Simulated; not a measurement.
Method: DFT PBE, scalar-relativistic, plane waves, PAW. Settings: cutoff 420 eV, Γ-centred meshes spaced at most about 0.3 Å⁻¹, and about 0.25 Å⁻¹ or finer for metals (2π included), Gaussian smearing. No spin polarisation.

Temperature and zero-point effects are left out.

Task: Order these relaxed structures of Zr2Zn2N by energy, lowest first, with the energy over the lowest of them.
A.

```xyz
5
Lattice="3.1480 0.0000 0.0000 0.0000 3.1480 0.0000 0.0000 0.0000 7.9718" Properties=species:S:1:pos:R:3 pbc="T T T"
Zr    0.0000    0.0000    7.8865
Zr    1.5740    1.5740    2.3564
Zn    1.5740    1.5740    5.7612
Zn    0.0000    0.0000    4.3715
N     1.5740    1.5740    0.0322
```

B.

```xyz
10
Lattice="3.2289 0.0000 0.0000 -1.6144 2.7963 0.0000 0.0000 0.0000 19.3005" Properties=species:S:1:pos:R:3 pbc="T T T"
Zr    1.6144    0.9321   18.0308
Zr    0.0000    1.8642    1.2697
Zr    1.6144    0.9321   10.9199
Zr    0.0000    1.8642    8.3806
Zn    0.0000    1.8642   15.7576
Zn    0.0000    1.8642   13.1930
Zn    1.6144    0.9321    6.1074
Zn    1.6144    0.9321    3.5428
N     0.0000    0.0000    0.0000
N     0.0000    0.0000    9.6502
```

Result: B (0 meV/atom), A (30 meV/atom). Forms: B P6_3/mmc; A P4mm. Counting Zn or Zr atoms around N (for each partner element, those within 1.25 times its shortest distance or 1.15 times the sum of covalent radii, where it is the nearest in units of that sum or under 1.3; a plus sign parts groups by distance over the sum of covalent radii): B has N 6; A has N 5+1. Both come from invented guesses. The lowest form computed isn't among them: it has space group P-3m1 (No. 164), 16.4 Å³/atom and lies 115 meV/atom below the best shown.

Cells relaxed within their symmetry can be saddle points. Some types were kept out of the candidates beforehand, so the set may lack a known form.
